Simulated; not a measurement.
## Trial structures of YAl₂N₃: starts and ends

The calculation used DFT PBE, scalar-relativistic, plane waves, PAW. All cells share a 420 eV cutoff and Γ-centred k meshes spaced at most about 0.3 Å⁻¹ (2π included). No spin polarisation in the final relaxations.

Each guess was relaxed in cell and atoms at zero pressure, within the symmetry of its start. These are static total energies at zero pressure. Coordination counts N atoms around Al and Y (those within 1.25 times the shortest such distance or 1.15 times the sum of covalent radii; a plus sign parts nearer from farther groups). For orderings, «n of Z unlike» gives the unlike atoms among the Z nearest shared sites at the start, averaged over those sites.

```csv
guess,made from,start group,V start (Å³/atom),end group,V end (Å³/atom),coordination at the end,gap on mesh (eV),E over the lowest end (meV/atom)
1,"Y/Al on wurtzite sites, 4.0 of 12 unlike",P6_3mc,14.3,P6_3mc,13.0,"Y 3+1, Al 4",2.25,0
2,"Y/Al on rock salt sites, 5.3 of 12 unlike",I4/mmm,14.3,I4/mmm,11.1,"Y 6, Al 1+5",0.94,162
3,"Y/Al on rock salt sites, 4.0 of 12 unlike",P-3m1,14.3,?,?,?,?,?
4,"Y/Al on zinc blende sites, 4.0 of 12 unlike",P3m1,14.3,P3m1,13.0,"Y 4, Al 4",2.11,39
```

Guess 3 as it starts:

```
CELL_PARAMETERS angstrom
3.43322 0.00000 0.00000
-1.71661 2.97326 0.00000
0.00000 0.00000 8.40964
ATOMIC_POSITIONS crystal
Y 0.00000 0.00000 0.50000
Al 0.66667 0.33333 0.83333
Al 0.33333 0.66667 0.16667
N 0.33333 0.66667 0.66667
N 0.66667 0.33333 0.33333
N 0.00000 0.00000 0.00000
```

Task: Predict the end of this guess and its energy over the lowest end.

Result: It ends in Y and Al ordered on rock salt sites, space group P-3m1 (No. 164), with a = 3.107 Å, c = 7.556 Å, 10.5 Å³/atom and a gap of 0.65 eV. It lies 76 meV/atom over the lowest end, above guess 4 and below guess 2. Counting N atoms around Al and Y, this end has Y 6, Al 6 and the lowest (guess 1) has Y 3+1, Al 4.

```
CELL_PARAMETERS angstrom
3.10727 0.00000 0.00000
-1.55364 2.69098 0.00000
0.00000 0.00000 7.55624
ATOMIC_POSITIONS crystal
Y 0.00000 0.00000 0.50000
Al 0.66667 0.33333 0.84563
Al 0.33333 0.66667 0.15437
N 0.33333 0.66667 0.69750
N 0.66667 0.33333 0.30250
N 0.00000 0.00000 0.00000
```

Energies over the elements count from the elements' standard structures at the same level (N₂ as a molecule), with no fitted energy shifts.

Task: Is the lowest end bound against the elements?

Result: Yes: its formation energy is −1.190 eV/atom. It lies below the elements, which doesn't yet make it stable against other compounds or structures.

Kohn–Sham gaps at this level usually fall short of measured ones. Cells relaxed within their symmetry can be saddle points. A lower structure may well exist outside this small set. Some structure types and database cells were kept out of the candidates from the start, so a known form may be missing.

Cost: 4 of the runs behind this (PBE cell relaxation; inputs of 6 to 12 atoms) needed 19 to 73 s of wall time each, on one thread of AMD EPYC 7R43 (Zen 3). Launch command: `dft run input.yaml --threads 1 --pin off --max-ram 2560MiB --backend cpu --events-out ev --progress --plain --runs-dir out`. The hosts were shared, so the times are rough. The program was a development build.
